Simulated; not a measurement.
## All-electron card of BeS

```xyz
4
Lattice="3.4390 0.0000 0.0000 -1.7195 2.9783 0.0000 0.0000 0.0000 5.6671" Properties=species:S:1:pos:R:3 pbc="T T T"
Be    0.0000    1.9855    0.0052
Be    1.7195    0.9928    2.8388
S     0.0000    1.9855    2.1256
S     1.7195    0.9928    4.9591
```

Atom numbers follow the list: Be1, Be2, S3, S4.

The structure comes from a relaxation in the same program, started in the wurtzite type, and has space group P6_3mc. Whether it is a known phase or the ground state wasn't checked.

Levels of theory: DFT, PBE, all-electron LAPW, scalar-relativistic; DFT, PBE, PAW with the program's default frozen-core files, scalar-relativistic; DFT, PBE, all-electron PAW with datasets made for the crystal, scalar-relativistic.

For LAPW: a Γ-centred 13×13×7 k mesh, Fermi–Dirac smearing of 0.08 eV, basis error target 1 meV/atom, no spin polarisation. PAW takes a cutoff of 420 eV at this cell. The crystal-made all-electron datasets (AE datasets) take a cutoff of 260 eV at this cell. The runs share mesh, smearing and spin set-up. Values come from LAPW unless marked.

```json
{"Pressure at this cell": "0.0 kbar", "Volume per atom": "14.51 Å³"}
```

Q: Predict this quantity. Band gap.

A: 3.71 eV, indirect from Γ to K (0.333, 0.333, 0).

Q: Give the computed value. Bader charges (from the PAW run).

A: Be1 +1.62, S3 -1.62 e.

Q: Field gradients Vzz (crystal-made datasets): what does the calculation give?

A: Be1 0.01 (η = 0.00), S3 0.43 (η = 0.00) in 10²¹ V/m².

Q: Give the computed value. Löwdin charges (with 0.63 e of the cell spilling out of the atomic basis, so their sizes and signs hang on that basis).

A: Be1 1.40, S3 -1.08 e.

Q: Give the computed value. Smallest direct gap on the path.

A: 5.08 eV.

Run times: 3 timed runs behind this (inputs of 4 atoms) took 19 to 39 s of wall time each, on one thread (processor not recorded). The program was a development build.
